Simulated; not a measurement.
**Relaxing rhenium (fcc)**

Theory: DFT, r2SCAN, plane waves (500 eV) with PAW, scalar-relativistic. (PAW data from PBE, frozen cores regenerated.)

k-point mesh 14×14×14, Fermi-Dirac smearing 0.1 eV, no spin polarisation. Cell and atoms relax.

Starting structure:

```
CELL_PARAMETERS angstrom
0.00000 1.94491 1.94491
1.94491 0.00000 1.94491
1.94491 1.94491 0.00000
ATOMIC_POSITIONS crystal
Re 0.00000 0.00000 0.00000
```

Problem. The pressure at the start is 1.0 GPa. By how much does the volume change?

Solution. From 14.71 to 14.75 Å³ per atom, 0.3 %. The final cell has a = 3.893 Å.

Problem. How much energy does the relaxation gain?

Solution. 0.1 meV per atom.

Path of the relaxation (the plane waves are chosen anew near the end, which can shift the energy a little):

```json
{"step": "0", "E − E(final) (meV/atom)": "0.13", "V (Å³/atom)": "14.714", "P (GPa)": "1.03", "max force (eV/Å)": "0.000"}
{"step": "1", "E − E(final) (meV/atom)": "0.01", "V (Å³/atom)": "14.754", "P (GPa)": "-0.01", "max force (eV/Å)": "0.000"}
{"step": "2", "E − E(final) (meV/atom)": "0.00", "V (Å³/atom)": "14.754", "P (GPa)": "-0.01", "max force (eV/Å)": "0.000"}
```

The r2SCAN relaxation behind this took 13 s of wall time on one thread of Intel Xeon Platinum 8259CL (Skylake/Cascade Lake). Launch command: `dft run input.yaml --threads 1 --pin off --max-ram 3584MiB --backend cpu --events-out ev --progress --plain --runs-dir out`. The host was shared, and the program was a development build.
